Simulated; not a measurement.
# Is this Y₃ScO₆ structure a true minimum?

It was reached by relaxing an invented guess, and it needn't be the stable form of this composition.

Level of theory: DFT PBE, scalar-relativistic, plane waves, PAW. Cutoff 420 eV; k points 6×6×6 on the computed 10-atom cell (Γ-centred); Gaussian smearing, width 0.02 eV; no spin polarisation.

The cell below (10 atoms, space group R3 (No. 146)) is relaxed within its symmetry.

```cif
data_structure
_symmetry_space_group_name_H-M 'P 1'
_symmetry_Int_Tables_number 1
_cell_length_a 5.9633
_cell_length_b 5.9633
_cell_length_c 5.9633
_cell_angle_alpha 57.045
_cell_angle_beta 57.045
_cell_angle_gamma 57.045
_cell_volume 139.73
loop_
_atom_site_label
_atom_site_type_symbol
_atom_site_fract_x
_atom_site_fract_y
_atom_site_fract_z
_atom_site_occupancy
Y1 Y 0.85875 0.85875 0.85875 1
Y2 Y 0.64123 0.64123 0.64123 1
Y3 Y 0.13882 0.13882 0.13882 1
Sc1 Sc 0.35362 0.35362 0.35362 1
O1 O 0.46023 0.06455 0.72412 1
O2 O 0.24537 0.54292 0.97038 1
O3 O 0.97038 0.24537 0.54292 1
O4 O 0.06455 0.72412 0.46023 1
O5 O 0.72412 0.46023 0.06455 1
O6 O 0.54292 0.97038 0.24537 1
```

For the test it was strained at random (σ = 1.5 % a component), the atoms were moved at random (σ = 0.15 Å), and all was relaxed again on a coarse 4×4×4 mesh (in the run’s order of axes) with 0.10 eV smearing, with no symmetry imposed.

Question: Is the structure stable against such a distortion?

Answer: It returns, within 1 meV/atom of the unmoved cell on that mesh and with the same symmetry when read at 0.1 Å. So it is stable against the distortions that fit this cell and that this random move excites. Modes that don't fit the cell aren't tested.

Wall-clock times with 10 atoms in the input, where recorded: PBE single point, 3.3 s; PBE cell relaxation (2 runs), 44 to 89 s each. They ran on 4 threads of Intel Xeon at 2.7 GHz. Launch command: `dft run input.yaml --threads 4 --pin off --max-ram 8192MiB --backend cpu --events-out ev --progress --plain --runs-dir out`. Each time covers all that its run computed. The hosts were shared, and the program was a development build.
